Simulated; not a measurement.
Settings compared: CuSb

input.yaml:

```yaml
crystal:
  lattice:
    - [2.913699, 2.135335, 0.0]
    - [2.913699, -2.135335, 0.0]
    - [1.053641, 0.0, -6.309871]
  atoms:
    - { symbol: Cu, position: [0.5, 0.0, 0.0] }
    - { symbol: Cu, position: [0.0, 0.5, 0.5] }
    - { symbol: Sb, position: [0.916, 0.084, 0.25] }
    - { symbol: Sb, position: [0.084, 0.916, 0.75] }
  symmetry: { tolerance: 0.0003 }
kpoints:
  mp_grid: { grid: [5, 5, 3], shift: [0, 0, 0] }
magnetization:
  spin_polarized: false
scf:
  occupations: { method: fermi_dirac, width: 0.1131 }
hamiltonian:
  pseudopotentials: { kind: paw }
  xc: r2scan
basis:
  ecutwfc: 500
output:
  forces: true
  stress: true
  eigenvalues: true
```

The command:

```bash
dft run input.yaml --threads 1 --pin off --max-ram 2560MiB --backend cpu --events-out ev --progress --plain --runs-dir out
```

Origin of the cell: a known structure type with other elements, at an estimated volume, so it need not be a known compound.

Output of this run (shortened):

```
Pseudopotentials: kind: paw
Pseudopotential: Cu, paw, valence charge 19, recommended cutoff 500 eV (meta_gga), Cu.paw
Pseudopotential: Sb, paw, valence charge 15, recommended cutoff 500 eV (meta_gga), Sb.paw
Functional definition: r2SCAN
  exchange = r2scan_x(k0 = k0, k1 = k1, a1 = a1)
  correlation = r2scan_c
Crystal: 4 atoms, lattice volume = 78.517 Å³
Basis set: ecut = 500 eV, 2009 PW (Γ), exchange–correlation on 108×108×192 points (64 copies of the dense FFT grid, shifted against one another)
Bands: 41, of which v1, the nominal top of the filled ones, is band 34 counted from 1 (33 counted from 0)
Symmetry: 4 space group operations
Space group: C2/c (ITA 15), of the structure as read, at distance tolerance 1.3e-3 Å
[… 7 lines left out …]
Initial density: superposition of atomic densities (neutral atoms: chi_scale 0, normalization atom), corrected by the library's trained network
Functional: x = r2scan, c = r2scan; τ floored in thin density (d = 2e-4 eV/Å³)
SCF iter   1: F=—  HF=-26258.986687 eV  Δρ=2.54e-2  dr2=3.24e-1  dr2_τ=7.96e-3  defer=10
SCF iter   2: F=—  HF=-26259.003515 eV  Δρ=1.48e-2  dr2=8.48e-2  dr2_τ=2.17e-3  defer=15
SCF iter   3: F=—  HF=-26258.971543 eV  Δρ=5.63e-3  dr2=2.32e-2  dr2_τ=1.36e-4  defer=15
SCF iter   4: F=—  HF=-26258.967685 eV  Δρ=1.41e-3  dr2=1.82e-3  dr2_τ=1.77e-5  defer=15
SCF iter   5: F=—  HF=-26258.968418 eV  Δρ=7.02e-4  dr2=5.00e-4  dr2_τ=6.04e-6  defer=15
SCF iter   6: F=—  HF=-26258.968445 eV  Δρ=3.60e-4  dr2=1.12e-4  dr2_τ=7.66e-7  defer=15
SCF iter   7: F=—  HF=-26258.968453 eV  Δρ=1.15e-4  dr2=6.28e-6  dr2_τ=5.89e-8  defer=15
SCF iter   8: F=—  HF=-26258.968458 eV  Δρ=2.19e-5  dr2=2.81e-7  dr2_τ=3.47e-9  defer=15
SCF iter   9: F=-26258.968458 eV  HF=-26258.968458 eV  Δρ=5.10e-6  dr2=1.94e-8  dr2_τ=3.39e-10
SCF 1 converged in 9 iterations: F = -26258.968458 eV  dr2 = 1.94e-8
SCF converged after 9 iterations
Free energy (F): -26258.968458 eV
Harris-Foulkes:  -26258.968458 eV  (|F-HF|=1.67e-8)
Internal energy: -26258.876371 eV  (E = F + TS)
E sigma→0 (E₀):  -26258.922415 eV
Entropy (-TS):   -0.092087 eV (-23.022 meV/atom)
Fermi energy:    12.958126 eV
--- Per-component energies (eV) ---
  E_band       = -1213.981817
  E_kinetic    = 1021.254766
  E_local      = -13133.151857  (includes V_loc(G=0)·N_el)
  E_nonlocal   = 1521.503783
  E_hartree    = 5903.048190
  E_xc         = -424.870829
  E_vxc        = -459.032332  (∫ρ·V_xc dr)
  E_paw        = -12564.171506  (= ΣΔE_a)
  E_vpaw       = -2002.924298  (= ΣTr[D̂ρ^β])
  E_aug_tail   = 0.000298  (compensation charges beyond the density's cutoff)
  E_vtau       = 32.274121  (kinetic-family band-sum trace: ∫τ·v_τ [+ j·A + Jᵃ·Aᵃ] dr)
  E_ewald      = -8582.899075
  E_core_change = 0.409858  (= ΣΔE_core)
  E_smearing   = -0.092087  (= −TS)
  Σ components = -26258.968458   (vs F -26258.968458, Δ=0.00e0)
--- Forces (eV/Å), atoms counted from 1 ---
  atom   1  Cu     0.000000     0.000000    -0.000000
  atom   2  Cu     0.000000     0.000000     0.000000
  atom   3  Sb    -0.000000    -0.608079     0.000000
  atom   4  Sb     0.000000     0.608079    -0.000000
  max |Σ_I F_I| component: 0.0 eV/Å
--- Stress (GPa, compression-positive) ---
       17.077800       0.000000      -4.186127
        0.000000      11.637569       0.000000
       -4.186126       0.000000      18.899667
  P = ⅓ Tr σ = 15.8717 GPa (158.717 kbar)
```

The same input was run again with these changes:

1. `scf.occupations.method` fermi_dirac → cold; `scf.occupations.width` 0.1131 → 0.01; `scf.convergence.dr2_threshold` default → 1.0e-08
2. `hamiltonian.pseudopotentials` { kind: paw } → { kind: nc, accuracy: standard }
3. `scf.mixing.algorithm` default → msr1; `scf.mixing.beta` default → 0.3; `scf.mixing.ndim` default → 4; `scf.n_extra_bands` default → 4
4. `basis.ecutrho_ratio` default → 8

| run | end | SCF iterations | P (GPa) | max force component (eV/Å) | moment (μB) | ΔE(σ→0) (meV/atom) |
| --- | --- | --- | --- | --- | --- | --- |
| base | converged | 9 | 15.87 | 0.608 | – | 0 |
| 1 | converged | 10 | 15.94 | 0.685 | – | 0.79 |
| 2 | converged | 11 | 7.22 | 0.446 | – | – |
| 3 | converged | 10 | 15.87 | 0.608 | – | 0.00 |
| 4 | converged | 9 | 15.87 | 0.608 | – | 0.00 |

Energies are compared only where functional, datasets, charge and starting cell are the same.

Caveats of the base run: no moments, though an odd count or open d shells may carry them; no spin-orbit coupling, though heavy elements are present; the k mesh is coarse if the cell is a metal.

Run 2: the cutoff lies below the datasets' advice; the norm-conserving files were made for PBE, not for this functional.

The base run ran for 14 s on 1 thread of Arm Neoverse V1 (shared host), peak memory 0.53 GiB, from the program's own first density.
